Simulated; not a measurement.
Method: DFT PBE, scalar-relativistic, plane waves, PAW. Settings: cutoff 420 eV, Γ-centred meshes spaced at most about 0.3 Å⁻¹ (2π included), Gaussian smearing. No spin polarisation.

Each guess is relaxed in cell and atoms at zero pressure, on a coarse mesh first where it starts far from rest and then on a converged one. The steps can't lower the symmetry of the start, but it can rise. Energies are static (0 K, no zero-point motion).

Two unrelaxed guesses for La₃LuO₆:

A.

Space group P3m1 (No. 156). a = 3.988 Å, b = 3.988 Å, c = 12.403 Å, α = 90.00°, β = 90.00°, γ = 120.00°
| atom | site | symmetry | x | y | z |
| --- | --- | --- | --- | --- | --- |
| La | 1c | 3m. | 0.6667 | 0.3333 | 0.3769 |
| La | 1c | 3m. | 0.6667 | 0.3333 | 0.8769 |
| La | 1b | 3m. | 0.3333 | 0.6667 | 0.6231 |
| Lu | 1b | 3m. | 0.3333 | 0.6667 | 0.1231 |
| O | 1c | 3m. | 0.6667 | 0.3333 | 0.1771 |
| O | 1c | 3m. | 0.6667 | 0.3333 | 0.6771 |
| O | 1b | 3m. | 0.3333 | 0.6667 | 0.3230 |
| O | 1b | 3m. | 0.3333 | 0.6667 | 0.8229 |
| O | 1a | 3m. | 0.0000 | 0.0000 | 0.0000 |
| O | 1a | 3m. | 0.0000 | 0.0000 | 0.5000 |

B.

Space group P1 (No. 1). a = 3.986 Å, b = 6.208 Å, c = 6.904 Å, α = 90.00°, β = 90.00°, γ = 90.00°
| atom | site | symmetry | x | y | z |
| --- | --- | --- | --- | --- | --- |
| La | 1a | 1 | 0.5000 | 0.2500 | 0.1667 |
| La | 1a | 1 | 0.0000 | 0.2500 | 0.6667 |
| La | 1a | 1 | 0.0000 | 0.7500 | 0.3333 |
| Lu | 1a | 1 | 0.5000 | 0.7500 | 0.8333 |
| O | 1a | 1 | 0.1250 | 0.0000 | 0.1250 |
| O | 1a | 1 | 0.6250 | 0.0000 | 0.6250 |
| O | 1a | 1 | 0.6250 | 0.0000 | 0.3750 |
| O | 1a | 1 | 0.1250 | 0.0000 | 0.8750 |
| O | 1a | 1 | 0.7500 | 0.0000 | 0.0000 |
| O | 1a | 1 | 0.2500 | 0.0000 | 0.5000 |

Task: Do they relax into the same structure? If not, which is lower?

Result: No. A ends lower, by 46 meV/atom. A: P3m1 at 17.1 Å³/atom → P3m1 at 15.8 Å³/atom; B: P1 at 17.1 Å³/atom → P1 at 17.3 Å³/atom. Counting O atoms around La and Lu (those within 1.25 times the shortest such distance or 1.15 times the sum of covalent radii; a plus sign parts nearer from farther groups; a slash parts the counts of unlike sites), the end of A has La 3+4/4+3/7, Lu 4+3 and the end of B has La 5/5+1/6+1, Lu 5+1. End of A. Conventional cell: a = 3.866 Å, c = 12.176 Å. Around La on its first site lie 3 O at 2.36 Å, 4 O at 2.52–2.66 Å and 3 Lu at 3.69 Å; around Lu lie 4 O at 2.17–2.27 Å, 3 O at 2.68 Å, 6 La at 3.65–3.69 Å and 1 O at 3.67 Å; around O on its first site lie 3 Lu at 2.27 Å, 1 La at 2.52 Å and 6 O at 2.84–2.93 Å; 7 more sites not described. End of B. Conventional cell: a = 4.251 Å, b = 4.446 Å, c = 9.304 Å, α = 88.4°, β = 80.6°, γ = 89.8°. La on its first site is surrounded by 5 O at 2.30–2.48 Å, 1 O at 3.07 Å and 2 Lu at 3.46–3.50 Å; Lu is surrounded by 5 O at 2.17–2.25 Å, 1 O at 2.52 Å, 6 La at 3.39–3.65 Å, 1 O at 4.16 Å, 4 Lu at 4.25–4.45 Å, 1 La at 4.33 Å and 1 O at 4.46 Å; O on its first site is surrounded by 3 La at 2.37–2.42 Å and 1 La at 2.61 Å; 7 more sites not described.

Cells without such a test can be saddle points. Shaken at random and relaxed again, the end of A came back.
